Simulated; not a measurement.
TiTe:

```
CELL_PARAMETERS angstrom
0.00000 3.05007 3.05007
3.05007 0.00000 3.05007
3.05007 3.05007 0.00000
ATOMIC_POSITIONS crystal
Ti 0.50000 0.50000 0.50000
Te 0.00000 0.00000 0.00000
```

The cell comes from a database or a generator and needn't be the stable form of this composition.

```yaml
Program: an electronic-structure code
Task: relaxation of cell and atoms
Functional: LDA
Potentials_or_basis: built-in PAW
Cutoff: "420 eV (not typed: the program's choice for these potentials)"
k_mesh: 6 × 6 × 6
Occupations: fermi-dirac, width 0.05 eV
Spin: spin-orbit coupling, no magnetisation
```

At the start: volume 28.37 Å³/atom.

**Question.** How do energy, volume and symmetry change on relaxing?

**Answer.** It ends after 6 steps and the volume is 20.98 Å³/atom (-26.1 %); space group Fm-3m (No. 225, to 0.05 Å).

The path:
```csv
step,energy change (eV),largest force (eV/Å),volume (Å³)
1,0.0000,0.0000,56.75
2,-0.6344,0.0000,48.85
3,-0.8906,0.0000,41.72
4,-0.8909,0.0000,42.03
5,-0.8909,0.0000,41.96
6,-0.8892,0.0000,41.96
```

Final structure:
```
Ti Te
1.0
     0.00000    2.75797    2.75797
     2.75797    0.00000    2.75797
     2.75797    2.75797    0.00000
Ti Te
1 1
Direct
  0.50000 0.50000 0.50000
  0.00000 0.00000 0.00000
```

Caveat: the volume moved by over 15 %; the plane-wave basis is chosen anew once the cell has moved, so the energies of steps on either side of that aren't comparable; the PAW data sets come from PBE, with cores solved anew for the run's functional, which leaves a small shift of forces and pressure.

Run time: the LDA cell relaxation with spin-orbit coupling behind this (2 atoms in its input) took 20 s of wall time on 2 threads of AMD EPYC 7R43 (Zen 3), with a peak memory of 0.58 GiB. Launch command: `dft run input.yaml --threads 2 --pin off --max-ram 5632MiB --backend cpu --events-out ev --progress --plain --runs-dir out`. The host was shared, and the program was a development build.
